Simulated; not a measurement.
Runs of the program on TiSe. The structure is cubic, space group F-43m (No. 216). Conventional cell: a = 6.206 Å, b = 6.206 Å, c = 6.206 Å, α = 90.00°, β = 90.00°, γ = 90.00°. Around Ti (site symmetry -43m) lie 4 Se at 2.69 Å. Around Se (site symmetry -43m) lie 4 Ti at 2.69 Å. The cell comes from a database or a generator and needn't be the stable form of this composition.

| spin | U | fixed moment (μB) | gap on the mesh (eV) | pressure (GPa) | moment (μB) |
| --- | --- | --- | --- | --- | --- |
| collinear, random start | Ti d U = 4 eV | - | 1.65 | -1.4 | 2.00 |
| collinear, ferromagnetic start | Ti d U = 2 eV | 3.0 | - | -3.1 | - |
| collinear, random start | Ti d U = 2 eV | - | 0.81 | (a) | 2.00 |
| collinear, ferromagnetic start | Ti d U = 4 eV | - | 1.65 | -1.4 | 2.00 |

Alike in all rows: task single point; level PBEsol+U; potentials or basis all-electron LAPW, scalar-relativistic; cell as given; k mesh 5 × 5 × 5; cutoff (eV) 236; smearing gaussian 0.05 eV; basis error allowed 0.001 eV/atom.

Fill in the values left out.

(a) -3.8.

Caveats: U is the effective U less J, on atomic orbitals that reach past the spheres; an odd mesh through Γ misses points on the zone boundary, where band edges often lie (some runs); the total moment is fixed, so each spin has its own Fermi level (some runs).

A k mesh can miss the band edges, and the runs leave out spin-orbit coupling on Se.

Runs at the PBE level aren't shown here.

Timing: 4 timed runs behind this (PBEsol+U single point; inputs of 2 atoms) took 18 to 56 s of wall time each, on one thread of Arm Neoverse V1. Launch command: `dft run input.yaml --threads 1 --pin off --max-ram 3072MiB --backend cpu --events-out ev --progress --plain --runs-dir out`. The hosts were shared with other jobs. The program was a development build.
